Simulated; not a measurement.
# ZnSe (zincblende type): a single-point run

Wanted: a converged single-point run for ZnSe (zincblende type), and a check of what comes out. The structure is shown as the input types it.

Program: an electronic-structure code. Level of theory: DFT, PBE, all-electron LAPW, scalar-relativistic. These are calculated values, not measurements.

### Step 1. The structure to begin with

It takes space group F-43m (No. 216, cubic). The conventional cell has a = 5.733 Å, b = 5.733 Å, c = 5.733 Å, α = 90.00°, β = 90.00°, γ = 90.00°. Zn (site symmetry -43m) has 4 Se at 2.48 Å as nearest neighbours. Se (site symmetry -43m) is surrounded by 4 Zn at 2.48 Å.

Coordinates:

```cif
data_structure
_symmetry_space_group_name_H-M 'F-43m'
_symmetry_Int_Tables_number 216
_cell_length_a 5.7327
_cell_length_b 5.7327
_cell_length_c 5.7327
_cell_angle_alpha 90.000
_cell_angle_beta 90.000
_cell_angle_gamma 90.000
_cell_volume 188.40
loop_
_atom_site_label
_atom_site_type_symbol
_atom_site_symmetry_multiplicity
_atom_site_Wyckoff_symbol
_atom_site_fract_x
_atom_site_fract_y
_atom_site_fract_z
_atom_site_occupancy
Zn1 Zn 4 a 0.00000 0.00000 0.00000 1
Se1 Se 4 c 0.75000 0.75000 0.25000 1
```

### Step 2. The calculation

input.yaml

```yaml
crystal:
  lattice:
    - [-2.8663503088, 2.8663503088, 0.0]
    - [0.0, 0.0, 5.7327006175]
    - [2.8663503088, 2.8663503088, 0.0]
  atoms:
    - { symbol: Zn, position: [0.0, 0.0, 0.0] }
    - { symbol: Zn, position: [0.5, 0.5, 0.5] }
    - { symbol: Se, position: [0.0, 0.25, 0.5] }
    - { symbol: Se, position: [0.5, 0.75, 0.0] }
kpoints:
  mp_grid: { grid: [6, 5, 6] }
scf:
  occupations: { method: methfessel_paxton, width: 5.0 }
  max_iter: 100
hamiltonian:
  xc: pbe
  pseudopotentials: { kind: all_electron, lapw: { basis_error: 0.001 } }
output:
  forces: true
  stress: true
  eigenvalues: true
```

The run is started by

```sh
$ dft run input.yaml --threads 1 --pin off --max-ram 3584MiB --backend cpu --events-out ev --progress --plain --runs-dir out
```

Q: Will this input give a usable result? If not, why, and what should change?

The run converged and reported no error. Convergence says nothing about whether the input makes sense.

The suspect setting: scf.occupations.method is methfessel_paxton; scf.occupations.width is 5.0. Occupations are smeared over electronvolts, wider than many features of the bands.

The test: set scf.occupations.method to fermi_dirac and scf.occupations.width to 0.02.

Cost: of two timed runs behind this (inputs of 4 atoms), the shorter took 63 s of wall time and the longer 2 min, on one thread of Intel Xeon Platinum 8259CL (Skylake/Cascade Lake). The hosts were shared with other jobs. The program was a development build.
